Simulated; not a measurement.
# Pressure coefficients of CsBr

```xyz
2
Lattice="0.0000 3.6922 3.6922 3.6922 0.0000 3.6922 3.6922 3.6922 0.0000" Properties=species:S:1:pos:R:3 pbc="T T T"
Cs    0.0000    0.0000    0.0000
Br    3.6922    3.6922    3.6922
```

The conventional cell has a = 7.384 Å, b = 7.384 Å, c = 7.384 Å, α = 90.00°, β = 90.00°, γ = 90.00°. Cs (atom 1) is surrounded by 6 Br at 3.69 Å. Around Br (atom 2) lie 6 Cs at 3.69 Å.

The cell was built from the rocksalt type and relaxed in the same program, and has space group Fm-3m; it needn't be a known or the stable phase.

Spin–orbit coupling is left out, though it moves levels of the heavy atoms by tenths of an eV or more.

The calculation used an electronic-structure code, DFT, PBE, all-electron LAPW, scalar-relativistic.

The runs use a Γ-centred 10×10×10 k mesh, Fermi–Dirac smearing of 0.03 eV, basis error target 1 meV/atom, no spin polarisation.

The cell is scaled evenly with fractional coordinates held. Semilocal gaps are too small, but their slopes carry over better.

| V/V(cell) | P (GPa) | gap on the k mesh (eV) |
| --- | --- | --- |
| 0.9500 | 0.64 | 4.406 |
| 0.9750 | 0.31 | 4.340 |
| 1.0000 | 0.03 | 4.277 |
| 1.0250 | -0.22 | 4.217 |

Q: From the rows at 0.9750 and 1.0250, what is the bulk modulus at the cell's volume?

A: B = −ΔP/Δln V = −[(-0.22) − (0.31)]/0.05001 = 10.6 GPa.

Q: What are the gap's volume deformation potential and pressure coefficient?

A: dEg/dln V = (4.217 − 4.340)/0.05001 = -2.46 eV, and dEg/dP = −(dEg/dln V)/B = 232 meV/GPa: pressure widens the gap.

Q: Predict the row at V/V(cell) = 1.0500. How far is a linear estimate of P off?

A: P = -0.42 GPa, gap 4.160 eV. The linear estimate P(cell) − B ln(V/V(cell)) = -0.49 GPa misses by 0.07 GPa, since the modulus falls on expansion.

Time and hardware: 5 timed runs behind this (inputs of 2 atoms) needed 9.5 to 15 s of wall time each (median 10 s), on one thread (processor not recorded). The program was a development build.
